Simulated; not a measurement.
The calculation used DFT PBE, scalar-relativistic, plane waves, PAW. Cutoff 420 eV, Γ-centred meshes of about 0.25 Å⁻¹ or finer for metals and 0.3 Å⁻¹ for insulators (2π included), Gaussian smearing. No spin polarisation.

These are static total energies at zero pressure.

Two relaxed structures of Ta4H3:

1.

Space group P-42m (No. 111). a = 4.823 Å, b = 4.823 Å, c = 3.467 Å, α = 90.00°, β = 90.00°, γ = 90.00°
| atom | site | symmetry | x | y | z |
| --- | --- | --- | --- | --- | --- |
| Ta | 4n | ..m | 0.7559 | 0.7559 | 0.2448 |
| H | 2f | 222. | 0.5000 | 0.0000 | 0.5000 |
| H | 1d | -42m | 0.5000 | 0.5000 | 0.0000 |

2.

Space group P222 (No. 16). a = 3.482 Å, b = 4.788 Å, c = 4.836 Å, α = 90.00°, β = 90.00°, γ = 90.00°
| atom | site | symmetry | x | y | z |
| --- | --- | --- | --- | --- | --- |
| Ta | 4u | 1 | 0.2467 | 0.2449 | 0.7559 |
| H | 1h | 222 | 0.5000 | 0.5000 | 0.5000 |
| H | 1e | 222 | 0.5000 | 0.5000 | 0.0000 |
| H | 1d | 222 | 0.0000 | 0.0000 | 0.5000 |

**Question.** Which form is favoured at zero pressure, and by what margin per atom?

**Answer.** Cell 2 is lower, by 6 meV/atom. Cell 1 has space group P-42m (No. 111), 11.5 Å³/atom and no gap on its mesh; cell 2 has space group P222 (No. 16), 11.5 Å³/atom and no gap. Counting H atoms around Ta (those within 1.25 times the shortest such distance or 1.15 times the sum of covalent radii), cell 1 and cell 2 both have Ta 3. Both come from trial cells of a structure search.

For metals, differences of a few meV/atom aren't resolved. These runs have no spin–orbit coupling, which can matter for Ta. With hydrogen, zero-point motion can shift such differences by 10 meV/atom or more. With atoms moved at random, cell 1 and cell 2 came back.

Wall-clock times, where recorded: PBE cell relaxation (2 runs, 7 atoms), 51 to 95 s each on one thread; PBE phonon run, 13 min on 3 threads. They ran on Intel Xeon Platinum 8488C (Sapphire Rapids). Launch command of the longest: `dft run input.yaml --threads 3 --pin off --max-ram 7680MiB --backend cpu --events-out ev --progress --plain --runs-dir out`. This isn't a like-for-like benchmark. The hosts were shared, so the times are rough. The program was a development build.
